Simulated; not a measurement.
## Mg started on an Al site and Mg started on an Al site, 6.70 Å apart on the ideal sites in zincblende AlP, 64 atoms, charge 0

All numbers come from an electronic-structure code (PAW, plane waves, no spin–orbit coupling) at the single k point (¼, ¼, ¼) without its symmetry partners. The atoms were relaxed with PBEsol in a fixed cell; other functionals are single points on those atoms unless said otherwise. The valence top and gap of the host come from its small cell on a dense mesh, with the band extrema sought between the mesh points, lined up by the mean potential, PBEsol gap 1.45 eV, r²SCAN gap 1.92 eV.

Cell: a = 10.940 Å, b = 10.940 Å, c = 10.940 Å, α = 90.00°, β = 90.00°, γ = 90.00°.

Nearest atoms after relaxation, from the placed atom (for vacancies from the middle of the vacant sites): P at 2.47 Å, P at 2.49 Å, P at 2.50 Å, P at 2.50 Å.

Chemical potentials μ are those of reference phases of the elements at zero temperature by the same functional (the usual solids, diamond for C, grey Sn, and the molecules H2, N2, O2, F2, Cl2, Br2 and S8).

```tsv
functional	E(defect) − E(host) − Σ nμ + q·E_VBM (eV)	monopole (eV)	alignment (eV)	formation energy at E_F = VBM (eV)	moment (μB)	wall time, shared host
PBEsol	2.75	0.00	0.00	2.75	2.0	4 s on NVIDIA GB200 (relaxation)
r²SCAN	3.06	0.00	0.00	3.06	2.0	5 s on NVIDIA GB200
```

r²SCAN one-electron levels near the gap (the ten most localised at most), from the host's valence top:

| level (eV) | spin | filling | atoms sharing it | element of the atom with most weight |
| --- | --- | --- | --- | --- |
| -0.28 | up | 1.00 | 37.0 | spread |
| -0.27 | up | 1.00 | 29.9 | spread |
| -0.15 | down | 1.00 | 30.6 | spread |
| -0.11 | down | 1.00 | 24.1 | spread |
| -0.04 | up | 1.00 | 36.6 | spread |
| -0.04 | up | 1.00 | 41.2 | spread |
| 0.10 | down | 0.00 | 32.0 | spread |
| 0.14 | down | 0.00 | 24.6 | spread |

The charge may sit partly in a band of the host, at the cell's one k point and not at the band edge; then the formation energy is too high and the charge correction doesn't apply as it stands.

All elements are taken at their own reference at once; growth conditions shift these energies, within the limits that competing phases set.

One k point and a cell of this size can leave errors of several tenths of an eV in such numbers.
